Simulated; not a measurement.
A relaxed cell of SnSe₂ is given with its symmetry left out. The cell was found from a structure generator's guess, not taken from experiment.

Computed with DFT PBE+D3(BJ), scalar-relativistic, plane waves, PAW. Cutoff 420 eV, Γ-centred mesh, Gaussian smearing, no spin polarisation.

```
Sn Se
1.0
     1.91929    1.10810    5.70182
    -1.91929    1.10810    5.70182
     0.00000   -2.21621    5.70182
Sn Se
1 2
Direct
  0.91820 0.91820 0.91820
  0.68491 0.68491 0.68491
  0.48234 0.48234 0.48234
```

Formation energies are uncorrected and refer to the elements' standard structures at the same level. The references include grey tin.

Task: Find its symmetry and describe it.

Result: R3m (No. 160), the 3R molybdenite type. Conventional cell: a = 3.839 Å, c = 17.105 Å. Sn is surrounded by 6 Se at 2.80–2.83 Å; Se on its first site has 3 Sn at 2.80 Å and 3 Se at 3.15 Å; around Se on its second site lie 3 Sn at 2.83 Å and 3 Se at 3.15 Å.

Task: What is its formation energy per atom?

Result: −0.18 eV/atom. Whether it is stable depends on the other phases of the system, which aren't compared here.

Task: Is it a metal?

Result: Yes, bands cross the Fermi level on the 12×12×12 mesh.

The last run used a 12×12×12 mesh for its 3-atom cell and Gaussian smearing of 0.10 eV. A structure relaxed within its symmetry needn't be a true minimum.

Wall times with 3 atoms in the input, where recorded: PBE+D3(BJ) single point, 6.3 s; PBE+D3(BJ) cell relaxation (2 runs), 70 s to 2.3 min each. They ran on one thread of Intel Xeon at 2.7 GHz. Each time covers all that its run computed. The hosts were shared, so the times are rough. The program was a development build.
